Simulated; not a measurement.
**AcClO in the PbFCl-type structure**

Computed with an electronic-structure code (plane waves, PAW, 600 eV cutoff): PBEsol, scalar-relativistic, no spin polarisation, Γ-centred 6×6×4 mesh; PAW files: the program's generated set soft_2.

```
CELL_PARAMETERS angstrom
4.20770 0.00000 0.00000
0.00000 4.20770 0.00000
0.00000 0.00000 7.04028
ATOMIC_POSITIONS crystal
Ac 0.50000 0.00000 0.17955
Ac 0.00000 0.50000 0.82045
O 0.00000 0.00000 0.00000
O 0.50000 0.50000 0.00000
Cl 0.50000 0.00000 0.63146
Cl 0.00000 0.50000 0.36854
```

The compound is reported in the structure type of the start.

Masses typed (u): Ac 227.0.

Question: What is the high-frequency dielectric tensor ε∞ (density-functional perturbation theory, local fields included)?

Answer: 
```
4.21 0.00 0.00
0.00 4.21 0.00
0.00 0.00 4.09
```

Question: Give the Born effective charges (a third of the trace, site by site).

Answer: Ac 4.06; O -2.64; Cl -1.42 e.

Question: List the optical modes at the zone centre without the LO–TO term, with degeneracy and infrared intensity.

Answer: 
| ω (cm⁻¹) | degeneracy | IR intensity ((D/Å)²/u) |
| --- | --- | --- |
| 96 | 2 | 0.00 |
| 111 | 2 | 9.08 |
| 145 | 1 | 6.56 |
| 149 | 1 | 0.00 |
| 154 | 2 | 0.00 |
| 185 | 1 | 0.00 |
| 303 | 2 | 50.50 |
| 323 | 1 | 0.00 |
| 407 | 2 | 0.00 |
| 444 | 1 | 13.13 |

Question: Where do the optical modes lie for q → 0 along (0.00, 0.00, 1.00), with the long-range field?

Answer: 96 (×2), 111 (×2), 149, 154 (×2), 185, 203, 303 (×2), 323, 407 (×2), 509 cm⁻¹.

The principal values of ε∞, 4.09, 4.21, give refractive indices of 2.02, 2.05 below the gap, so the crystal is birefringent.

The mean Born charge of Ac is 4.06 against a formal +3. It exceeds the formal charge because moving the ion changes its mixing with the anions' p states, and electrons flow along the bond.

Semilocal functionals make the gap too small and so ε∞ somewhat too large. Spin–orbit coupling, which matters for such heavy elements, is left out.

The optical spectrum separates into a group up to 185 cm⁻¹ and another from 303 cm⁻¹ upwards. The upper group probably consists mainly of oxygen motion against the Ac sublattice, since oxygen is light and its bonds to Ac are stiff, while the lower modes involve mostly the heavier Ac and Cl with softer Ac–Cl bonding.

For q along c, only the nondegenerate polar modes at 145 and 444 cm⁻¹ are replaced, by longitudinal modes at 203 and 509 cm⁻¹. The degenerate polar pairs move charge in the plane, perpendicular to q, and so create no macroscopic field.

The strongest infrared absorption, at 303 cm⁻¹, need not dominate the static response: a mode's contribution scales as its intensity over the frequency squared, which makes the weaker 111 cm⁻¹ pair the larger in-plane term. Along c the 145 cm⁻¹ mode likewise outweighs the one at 444 cm⁻¹. The real frequencies show no instability at the zone centre, but do not exclude one at other wavevectors.

Cost: a run of the PBEsol phonon calculation behind this took 3.1 min of wall time on 4 threads of Arm Neoverse V1, with a peak memory of 2.6 GiB. Command: `dft run input.yaml --threads 4 --pin off --max-ram 8192MiB --backend cpu --events-out ev --progress --plain --runs-dir out`. The host was shared, and the program was a development build.
